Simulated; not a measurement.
Method: DFT PBE, scalar-relativistic, plane waves, PAW. All cells share a 420 eV cutoff and Γ-centred k meshes spaced at most about 0.3 Å⁻¹ (about 0.25 or finer for metals, 2π included). No spin polarisation.

Each guess is relaxed in cell and atoms at zero pressure, on a coarse mesh first where it starts far from rest and then on a converged one. The steps can't lower the symmetry of the start, but it can rise. Energies are static (0 K, no zero-point motion).

Two unrelaxed guesses for ZnB₄:

Guess 1.

Space group P4/mmm (No. 123). a = 2.646 Å, b = 2.646 Å, c = 4.452 Å, α = 90.00°, β = 90.00°, γ = 90.00°
```csv
atom,site,symmetry,x,y,z
Zn,1b,4/mmm,0.0000,0.0000,0.5000
B,4k,m.2m,0.3591,0.3591,0.5000
```

Guess 2.

Space group I4/mmm (No. 139). a = 3.309 Å, b = 3.309 Å, c = 8.767 Å, α = 90.00°, β = 90.00°, γ = 90.00°
```csv
atom,site,symmetry,x,y,z
Zn,2a,4/mmm,0.0000,0.0000,0.0000
B,4e,4mm,0.0000,0.0000,0.3810
B,4d,-4m2,0.0000,0.5000,0.2500
```

Task: Do they relax into the same structure? If not, which is lower?

Result: No. Guess 2 ends lower, by 0.69 eV/atom. Guess 1: P4/mmm at 6.2 Å³/atom → P4/mmm at 9.9 Å³/atom; Guess 2: I4/mmm at 9.6 Å³/atom → I4/mmm at 7.5 Å³/atom. Counting B atoms around Zn (those within 1.25 times the shortest such distance or 1.15 times the sum of covalent radii), the end of guess 1 has Zn 4 and the end of guess 2 has Zn 16. The end of guess 1 holds B–B units of three or more atoms (shortest 1.72 Å); the end of guess 2 holds B–B bonds in all directions (shortest 1.87 Å). End of guess 1. Conventional cell: a = 4.782 Å, c = 2.157 Å. Zn is surrounded by 2 Zn at 2.16 Å and 4 B at 2.17 Å; around B lie 2 B at 1.72 Å, 2 B at 2.16 Å and 1 Zn at 2.17 Å. End of guess 2. Conventional cell: a = 3.059 Å, c = 8.054 Å. Zn has 8 B at 2.36 Å and 8 B at 2.53 Å; B on a site of symmetry 4mm has 5 B at 1.87–1.88 Å and 4 Zn at 2.36 Å; B on a site of symmetry -4m2 is surrounded by 4 B at 1.87 Å, 4 B at 2.16 Å and 4 Zn at 2.53 Å.

Ends held by symmetry can be saddle points. Neither end is the lowest form computed: that has space group C2/m (No. 12) and lies 108 meV/atom below the better end. Even the lowest of the cells shown lies +0.54 eV/atom against the elements. Some structure types and database cells were kept out of the candidates from the start, so a known form may be missing.
